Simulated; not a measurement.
All numbers below come from an electronic-structure code, DFT PBE, scalar-relativistic, plane waves, PAW. All cells share a 420 eV cutoff and Γ-centred k meshes spaced at most about 0.3 Å⁻¹ (about 0.25 or finer for metals, 2π included). No spin polarisation in the final relaxations.

These are static total energies at zero pressure. All come from trial cells, and lower structures may exist.

Question: Which of these relaxed structures of Al2RuN3 is the lowest in energy?
A.

```
Al Ru N
1.0
     5.13496    0.00000    0.00000
    -2.56748    4.44701    0.00000
     0.00000    0.00000    2.65153
Al Ru N
2 1 3
Direct
  0.66667 0.33333 0.50000
  0.33333 0.66667 0.50000
  0.00000 0.00000 0.50000
  0.50000 0.00000 0.00000
  0.00000 0.50000 0.00000
  0.50000 0.50000 0.00000
```

B.

```
Al Ru N
1.0
     3.13738    0.00000    0.00000
     1.52379    5.30862    0.00000
     1.52107    0.59705    8.81382
Al Ru N
4 2 6
Direct
  0.15124 0.47381 0.40487
  0.59266 0.18291 0.84439
  0.52171 0.89460 0.24299
  0.41941 0.72025 0.67425
  0.79054 0.07265 0.54433
  0.20935 0.76245 0.99949
  0.49873 0.52929 0.85768
  0.58369 0.49356 0.52154
  0.11831 0.70335 0.23485
  0.19874 0.05103 0.75522
  0.57760 0.99167 0.03093
  0.33804 0.12444 0.38945
```

C.

```
Al Ru N
1.0
     2.76880    1.59857    2.54130
    -2.76880    1.59857    2.54130
     0.00000   -3.19714    2.54130
Al Ru N
2 1 3
Cartesian
  0.0000 0.0000 5.1664
  0.0000 0.0000 2.4575
  0.0000 0.0000 0.0000
  -1.3844 0.7993 1.2707
  1.3844 0.7993 1.2707
  0.0000 -1.5986 1.2707
```

Answer: B. It has space group P1 (No. 1); the next, C, with space group R-3m (No. 166), lies 0.62 eV/atom higher. Counting N atoms around Al and Ru (those within 1.25 times the shortest such distance or 1.15 times the sum of covalent radii, 1.27 where that leaves under three; a plus sign parts nearer from farther groups; a slash parts the counts of unlike sites), the lowest has Al 3/4, Ru 4/3+2 and the next has Al 3, Ru 6.

Cells relaxed within their symmetry can be saddle points. The P1 cell of Al2RuN3 came from shaking the R-3m one. Some candidate types were left out of the draw beforehand, so a known form may be missing.

Cost: 3 of the runs behind this (PBE cell relaxation; inputs of 6 to 12 atoms) took 33 s to 10 min of wall time each, on one thread of Intel Xeon Gold 6455B (Sapphire Rapids). Launch command: `dft run input.yaml --threads 1 --pin off --max-ram 2560MiB --backend cpu --events-out ev --progress --plain --runs-dir out`. The hosts were shared with other jobs. The program was a development build.
